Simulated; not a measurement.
Crystal: LaO, rock salt type, 2 atoms in the cell.

These are results of a development build, r²SCAN, plane waves, PAW datasets (generated hard set), not measurements.

Cutoff 700 eV; k-mesh 11×11×11 Γ-centred; Fermi–Dirac smearing of 0.1 eV; no spin polarisation; no spin–orbit coupling.

Q: What equilibrium volume, lattice constant and bulk modulus does this give?

A: V₀ = 17.074 Å³/atom (a₀ = 5.150 Å), B₀ = 133 GPa, B₀′ = 4.47. The points behind the fit:

| V (Å³/atom) | a (Å) | E − E(min) (meV/atom) | P (GPa) |
| --- | --- | --- | --- |
| 15.837 | 5.0225 | 41.66 | 11.84 |
| 16.354 | 5.0765 | 12.63 | 6.32 |
| 16.870 | 5.1294 | 0.00 | 1.64 |
| 17.387 | 5.1812 | 1.26 | -2.32 |
| 17.903 | 5.2320 | 14.30 | -5.67 |

The stress includes the program's correction for the finite plane-wave basis.

The k-mesh is modest, so these values aren't fully converged in k. Potentials made with PBE were used with another functional.
